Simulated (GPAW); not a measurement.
## AlCu: single point with PBE

AlCu:

```
Al Cu
1.0
     0.00000    2.25677    2.25677
     2.25677    0.00000    2.25677
     2.25677    2.25677    0.00000
Al Cu
1 1
Direct
  0.75000 0.75000 0.75000
  0.00000 0.00000 0.00000
```

The cell was built by a generator and needn't be a form met in nature.

```
Program             : GPAW 26.7.0
Task                : single point
Functional          : PBE
Potentials or basis : GPAW PAW data sets (gpaw-data 1.2.1)
Cutoff              : 500 eV
Basis               : pw
k mesh              : 8 × 8 × 8
Occupations         : fermi-dirac, width 0.05 eV
Spin                : no spin polarisation
```

* Pressure: 116.4 GPa
* Band gap on the k mesh: none (metal or under the smearing width)

Levels at points of the mesh, in eV from the Fermi level:
| k point | band 4 | band 5 | band 6 | band 7 | band 8 | band 9 | band 10 | band 11 |
| --- | --- | --- | --- | --- | --- | --- | --- | --- |
| (0.00, 0.00, 0.00) | -6.22 | -5.64 | -5.64 | 7.54 | 7.54 | 7.54 | 10.19 | 10.19 |
| (0.50, 0.50, 0.00) | -5.45 | -5.27 | -4.51 | -2.91 | 1.20 | 1.20 | 4.87 | 7.05 |
| (0.50, 0.50, 0.50) | -6.15 | -5.42 | -5.42 | -4.24 | 5.58 | 5.58 | 9.14 | 9.14 |

Wall time 11 s on 1 thread of Arm Neoverse V1, with other jobs on the host, peak memory 0.13 GiB.

Caveat: with these Cu and Au data sets, volumes or pressures lay over 1.5 % or 2 GPa off other programs in two to four cells of ten; the cutoff is short for stress and forces, so pressures can be off by a GPa or more; the pressure on the cell as given is tens of GPa.
